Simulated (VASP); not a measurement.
# Cr, electric field gradients: which settings are enough?

Cr, Cmcm (no. 63), 2 atoms in the cell. R2SCAN, electric field gradients; PAW potentials Cr_sv (PBE set). VASP 6.6.1.

Wanted: Vzz within 5 %; asymmetry within 0.1.

POSCAR:
```
Cr
1.0
    1.1470505050     -2.4670251200      0.0000000000
    1.1470505050      2.4670251200      0.0000000000
    0.0000000000      0.0000000000      4.0643107400
Cr
2
Direct
    0.8705325800      0.1294674200      0.7500000000
    0.1294674200      0.8705325800      0.2500000000
```

## ENCUT (eV)

| ENCUT (eV) | Vzz, largest deviation against the largest value | Asymmetry, largest deviation | SCF iterations |
|---|---|---|---|
| 400 | 0.67 % | 0.00 | 20 |
| 500 | 0.53 % | 0.01 | 21 |
| 600 | 0.28 % | 0.01 | 21 |
| 700 | 0.064 % | 0.00 | 22 |
| 800 (reference) | 0 % | 0.00 | 21 |
| 1000 | ran out of time | ran out of time | 20 |

Chosen: 400, the loosest value from which every tighter one stays within half of the tolerance (runs without a result left aside).

## The input

INCAR:
```
SYSTEM = Cr
METAGGA = R2SCAN
LMIXTAU = .True.
PREC = Accurate
ENCUT = 400
EDIFF = 1E-7
LREAL = .False.
LASPH = .True.
ALGO = Normal
NELM = 120
LWAVE = .False.
LCHARG = .False.
ISMEAR = 1
SIGMA = 0.1
ISPIN = 2
MAGMOM = 3 3
LORBIT = 11
LMAXMIX = 4
LEFG = .True.
QUAD_EFG = -150
KPAR = 2
```

KPOINTS:
```
Automatic mesh
0
Gamma
  18 18 10
  0 0 0
```

Commands:
```
cat potpaw_PBE.64/Cr_sv/POTCAR > POTCAR
mpirun -np 2 vasp_std > vasp.out
```

The chosen input took VASP 6.6.1 682 s on 2 cores (Intel Xeon Platinum 8488C (Sapphire Rapids)), a shared host.
